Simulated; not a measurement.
LiNbO2 — ⁹³Nb nuclear quadrupole resonance

Cell: a refined structure from the COD, its atoms then relaxed with PBE in this cell.

Space group P6_3/mmc (No. 194); a = 2.9210, c = 10.4590 Å, γ = 120.00°.

| site | Wyckoff | site symmetry | x | y | z |
| --- | --- | --- | --- | --- | --- |
| Li | 2a | -3m. | 0.0000 | 0.0000 | 0.0000 |
| Nb | 2d | -6m2 | 0.3333 | 0.6667 | 0.7500 |
| O | 4f | 3m. | 0.3333 | 0.6667 | 0.1233 |

One atom of each set is listed.

The numbers come from a DFT calculation (PBEsol, plane waves and PAW, scalar-relativistic, collinear spin, 420 eV cutoff, Γ-centred 12×12×3 k-points, Fermi–Dirac smearing 0.02 eV). Start moments as typed (μB): 2 on each Nb, none on the rest.

⁹³Nb: I = 9/2, Q = -320.0 mb (year-2017 value). Static lattice, zero field.

(1) At which frequencies do the ⁹³Nb NQR lines lie?

Answers

(1) For I = 9/2 and η = 0 the lines are |C_Q|/24 times 1, 2, 3 and 4; η shifts the lowest up most.

```tsv
site	atoms	V_zz (10²¹ V/m²)	C_Q (MHz)	η	line frequencies (MHz)
Nb	2	4.33	-33.5	0.00	1.39, 2.79, 4.18, 5.58
```

An axis of threefold or higher order runs through Nb, so V_zz lies along it and η is zero.

At this cell the PBEsol pressure is -6 GPa, so with PBEsol the cell would shrink if it were relaxed. The largest force is 0.3 eV/Å, so the atoms aren't at the calculated equilibrium and relaxing them would move these values. Without spin–orbit coupling (the program notes it for Nb) the gradients can shift by some per cent, and by up to a factor of two, as the program warns. The start moments die out, and the run ends without spin.

Timing: the run behind this (8 atoms in its input) took 12 s on one thread of Intel Xeon Platinum 8488C (Sapphire Rapids), with a peak memory of 0.59 GiB. Command: `dft run input.yaml --threads 1 --pin off --max-ram 3072MiB --backend cpu --events-out ev --progress --plain --runs-dir out`. The host was shared, so the time is rough. The program was a development build.
